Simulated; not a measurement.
# Forms of Mg₂Ge₃N: one energy to predict

Level of theory: DFT PBE, scalar-relativistic, plane waves, PAW. Settings: cutoff 420 eV, Γ-centred meshes spaced at most about 0.3 Å⁻¹, and about 0.25 Å⁻¹ or finer for metals (2π included), Gaussian smearing. No spin polarisation.

These are static total energies at zero pressure. Rows are sorted by volume; energies count from the lowest form computed. Coordination counts Ge or N atoms around Mg (for each partner element, those within 1.25 times its shortest distance or 1.15 times the sum of covalent radii, where it is the nearest in units of that sum or under 1.3; a plus sign parts groups by distance over the sum of covalent radii).

```csv
row,form,source,atoms,coordination,V (Å³/atom),gap on mesh (eV),ΔE (meV/atom)
1,P-4m2,invented,6,Mg 9,16.8,0,27
2,P-3m1,invented,6,Mg 6,17.1,0,0
3,R-3m,invented,6,Mg 3+6,17.2,0,168
4,P6/mmm,invented,6,Mg 5,17.8,0,?
5,P6/mmm,invented,6,Mg 6,19.5,0,603
```

The cell of row 4:

```cif
data_structure
_symmetry_space_group_name_H-M 'P 1'
_symmetry_Int_Tables_number 1
_cell_length_a 4.7788
_cell_length_b 4.7788
_cell_length_c 5.4058
_cell_angle_alpha 90.000
_cell_angle_beta 90.000
_cell_angle_gamma 120.000
_cell_volume 106.91
loop_
_atom_site_label
_atom_site_type_symbol
_atom_site_fract_x
_atom_site_fract_y
_atom_site_fract_z
_atom_site_occupancy
Mg1 Mg 0.33333 0.66667 0.00000 1
Mg2 Mg 0.66667 0.33333 0.00000 1
Ge1 Ge 0.33333 0.66667 0.50000 1
Ge2 Ge 0.66667 0.33333 0.50000 1
Ge3 Ge 0.00000 0.00000 0.00000 1
N1 N 0.00000 0.00000 0.50000 1
```

**Question.** How far above the lowest form does the open row lie?

**Answer.** 0.49 eV/atom, which puts it above row 3 and below row 5. Counting Ge or N atoms around Mg, row 4 has Mg 5 and the lowest form (row 2) has Mg 6.

An observed structure of this formula, if there is one, may be missing.

Cells relaxed within their symmetry can be saddle points. Some structure types and database cells were kept out of the candidates from the start, so a known form may be missing.

Row 4's high energy is probably a matter of nitrogen's surroundings more than of the Mg count: rows 2 and 5 both have Mg 6, yet they lie 603 meV/atom apart. In the listed cell, nitrogen sits in a large cage of germanium, with every Ge–N contact far beyond a normal bond and no magnesium close by. It thus forgoes the short, strongly polar Mg–N and Ge–N bonds that usually stabilise nitrides, while Mg–Mg contacts are shorter than in the metal. Volume alone doesn't set the order either: energy rises with volume from row 2 onwards, but row 1, the densest form, breaks the trend by lying above row 2.

The zero gaps follow from electron counting. Each cell holds one formula unit with an odd number of valence electrons, so without spin polarisation a band must stay partly filled, whatever the bonding. They are therefore no independent evidence of metallic bonding. The ranking also leaves open whether even the lowest form would survive against separation into magnesium nitride, magnesium germanide and germanium.
